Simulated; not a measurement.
# ScTe (antiNiAs): other levels of theory at one geometry

One table from this session's results is given with a row withheld; the runs are named, their logs left out.

Computed with an electronic-structure code (DFT at several levels, plane waves, PAW, unless a step's input says otherwise).

2 further runs of the same task are left out: 2 that didn't finish. Runs told in other sessions of the task aren't counted.

### The starting structure

Symmetry: P6_3/mmc, No. 194, hexagonal system. The conventional cell has a = 3.987 Å, b = 3.987 Å, c = 7.497 Å, α = 90.00°, β = 90.00°, γ = 120.00°. Sc (site symmetry -6m2) is surrounded by 6 Te at 2.97 Å. Te (site symmetry -3m) is surrounded by 6 Sc at 2.97 Å.

Coordinates:

```xyz
4
Lattice="3.9866 0.0000 0.0000 -1.9933 3.4525 0.0000 0.0000 0.0000 7.4970" Properties=species:S:1:pos:R:3 pbc="T T T"
Sc    0.0000    2.3017    1.8743
Sc    1.9933    1.1508    5.6228
Te    0.0000    0.0000    0.0000
Te    0.0000    0.0000    3.7485
```

This cell comes from an earlier session at PBE: 25.796 Å³/atom at 0.01 GPa, on a 10×10×6 mesh, no gap.

Levels to run: PBE+SOC; r²SCAN; PBEsol; LDA. Hardware: 2 threads of Arm Neoverse V1, shared host.

The first run:

input.yaml

```yaml
crystal:
  lattice:
    - [3.9865761902, 1.0e-10, 0.0]
    - [-1.9932880951, 3.4524762548, 0.0]
    - [0.0, 0.0, 7.4970360073]
  atoms:
    - { symbol: Sc, position: [0.3333333333, 0.6666666667, 0.25] }
    - { symbol: Sc, position: [0.6666666667, 0.3333333333, 0.75] }
    - { symbol: Te, position: [0.0, 0.0, 0.0] }
    - { symbol: Te, position: [0.0, 0.0, 0.5] }
basis:
  ecutwfc: 420
  ecutrho_ratio: 4
kpoints:
  mp_grid: { grid: [10, 10, 6] }
hamiltonian:
  xc: pbe
scf:
  occupations: { method: gaussian, width: 0.05 }
output:
  forces: true
  stress: true
  eigenvalues: true
  populations: true
  dos: { projected: true, de: 0.02 }
  write_density: true
  write_potential: true
  elf: true
  volumetric_format: npy
magnetization:
  noncollinear: true
  spin_orbit: true
```

Launch:

```
dft run input.yaml --threads 2 --pin off --max-ram 2662MiB --backend cpu --events-out ev --progress --plain --runs-dir out
```

Steps of the session up to this table: PBE+SOC; r²SCAN; PBEsol; LDA.

One of the session's tables, all rows but one given; the rest of the session is left out.

| level | pressure (GPa) |
| --- | --- |
| PBE | 0.0 |
| LDA | -4.9 |
| PBEsol | ? |
| PBE+SOC | 0.0 |
| r²SCAN | -0.2 |

Estimate the missing values for PBEsol.

The run gave: pressure (GPa): -2.9. In the column «pressure (GPa)» it lies between LDA (-4.9) and r²SCAN (-0.2).

The pressure runs from -4.9 GPa (LDA) to 0.0 GPa (PBE+SOC); a negative pressure means that level wants a smaller cell, a positive one a larger cell. Total energies of different levels have different zeros and can't be compared.

Wall time of the runs with 4 atoms in the input: LDA single point, 7.1 s; PBEsol single point, 7.6 s; r2SCAN single point, 21 s; PBE single point, 44 s; PBE single point with spin-orbit coupling, 66 s. They ran on 2 threads of Arm Neoverse V1. The times give a sense of scale, and aren't a controlled comparison. The machines were shared, and the program was a development build.
